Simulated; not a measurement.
A free-standing Janus 2H monolayer of MoSSe, relaxed with r2SCAN: 3 runs in a plane-wave code, each a calculation of independent-particle optics. In-plane lattice: a = 3.250 Å, b = 3.250 Å, γ = 120.0°; thickness between the outer nuclei 3.21 Å. Mo is surrounded by 3 S at 2.41 Å and 3 Se at 2.52 Å; S is surrounded by 3 Mo at 2.41 Å; Se is surrounded by 3 Mo at 2.52 Å. (Calculated; spin-unpolarised; the phase may be known or hypothetical.)

```yaml
crystal:
  lattice:
    - [3.25012, 0.00000, 0.00000]
    - [-1.62506, 2.81469, 0.00000]
    - [0.00000, 0.00000, 30.77512]
  atoms:
    - { symbol: Mo, position: [0.33333, 0.66667, 0.29426] }
    - { symbol: S, position: [0.66667, 0.33333, 0.34363] }
    - { symbol: Se, position: [0.66667, 0.33333, 0.23944] }
```
The sheet repeats along a and b alone.

On meshes this coarse, single peaks can be features of the mesh. No local fields, no excitons; the zone sum runs over the cells of the mesh, and ε∞ includes the bands left out of the spectrum. Up to four peaks are listed, those above 15 % of the tallest and inside the complete range; the four can differ from row to row.

| functional | k mesh | broadening (eV) | scissors (eV) | range (eV) | direct gap on the mesh before scissors (eV) | ε∞ xx | ε∞ yy | ε∞ zz | complete up to (eV) | tallest peaks of mean ε₂ (eV) |
| --- | --- | --- | --- | --- | --- | --- | --- | --- | --- | --- |
| r2SCAN | 9×9×1 | 0.1 | 0.00 | 0–13 | 1.65 | 3.97 | 3.97 | 2.46 | 13.0 | 2.70 3.10 3.85 4.30 |
| PBE | 9×9×1 | 0.1 | 0.45 (to HSE06) | 0–13 | 1.55 | 3.86 | 3.86 | 2.48 | 13.0 | 3.00 3.40 4.00 4.50 |

Q: Estimate from these rows what the further settings give.
```json
{"functional": "PBE", "k mesh": "9×9×1", "broadening (eV)": "0.1", "scissors (eV)": "0.00", "range (eV)": "0–13"}
```

A:

| functional | k mesh | broadening (eV) | scissors (eV) | range (eV) | direct gap on the mesh before scissors (eV) | ε∞ xx | ε∞ yy | ε∞ zz | complete up to (eV) | tallest peaks of mean ε₂ (eV) |
| --- | --- | --- | --- | --- | --- | --- | --- | --- | --- | --- |
| PBE | 9×9×1 | 0.1 | 0.00 | 0–13 | 1.55 | 4.24 | 4.24 | 2.59 | 13.0 | 2.55 2.95 3.55 4.05 |

A sheet's ε refers to the whole height of the cell: ε − 1 falls as one over that height, zz lacks the depolarisation, and means are over the plane.

The fundamental gap is indirect (1.50 eV with PBE on 9×9×1); the table holds the direct one. The two differ by only 0.05 eV.

Spin-orbit coupling is left out.

Cost: 3 timed runs behind this (inputs of 3 atoms) needed 30 to 58 s of wall time each, on 2 threads of AMD EPYC 7R13 (Zen 3). Launch command: `dft run input.yaml --threads 2 --pin off --max-ram 20275MiB --backend cpu --events-out ev --progress --plain --runs-dir out`. The hosts were shared, so the times are rough. The program was a development build.
